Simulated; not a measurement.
## MgCl₂ (fluorite): gap against strain (uniaxial along x, other directions held)

MgCl₂ (fluorite), relaxed with r2SCAN in a PAW code, then strained (uniaxial along x, other directions held; changes of length per length, axes as in the cell below) with the atoms relaxed again within the symmetry that is left. Space group Fm-3m (No. 225), cubic; a = 6.333 Å in the conventional setting, 21.16 Å³ an atom. Mg has 8 Cl at 2.74 Å; Cl has 4 Mg at 2.74 Å. These are computed values for a spin-unpolarised cell that may be hypothetical; none is a measurement.

```
Mg Cl
1.0
     0.00000    3.16640    3.16640
     3.16640    0.00000    3.16640
     3.16640    3.16640    0.00000
Mg Cl
1 2
Direct
  0.00000 0.00000 0.00000
  0.25000 0.25000 0.25000
  0.75000 0.75000 0.75000
```

Gaps are the least over each mesh (PBE 8×8×8, r2SCAN 8×8×8, HSE06 6×6×6 when unstrained) and the special points, which keep their unstrained names; stress is the change from the unstrained cell, compression positive.

| strain (%) | gap, PBE (eV) | gap, r2SCAN (eV) | gap, HSE06 (eV) | edges, HSE06 | stress along the strain, r2SCAN (GPa) | energy rise, r2SCAN (meV/atom) |
| --- | --- | --- | --- | --- | --- | --- |
| 0.0 | 3.326 | 4.161 | 4.594 | X → Γ | 0.00 | 0.0 |
| +1.9 | 3.181 | 4.010 | 4.443 | X → Γ | -2.63 | 3.4 |
| +2.22 | 3.156 | 3.984 | – | – | -3.04 | 4.6 |
| +2.5 | 3.133 | 3.961 | 4.393 | X → Γ | -3.39 | 5.8 |
| +3.77 | 3.029 | 3.851 | 4.284 | X → Γ | -4.90 | 12.8 |

The meshes of the hybrids are coarse, so their gaps aren't converged to the digits shown.

Wall-clock times with 3 atoms in the input: PBE single point (5 runs), 1.1 to 11 s each; r2SCAN single point (5 runs), 2.9 to 19 s each; HSE06 single point (4 runs), 37 s to 4.5 min each. They ran on 2 to 4 threads (processor not recorded). Launch command of the longest: `dft run input.yaml --threads 2 --pin off --max-ram 2211MiB --backend cpu --events-out ev --progress --plain --runs-dir out`. The times give a sense of scale, and aren't a controlled comparison. The program was a development build.
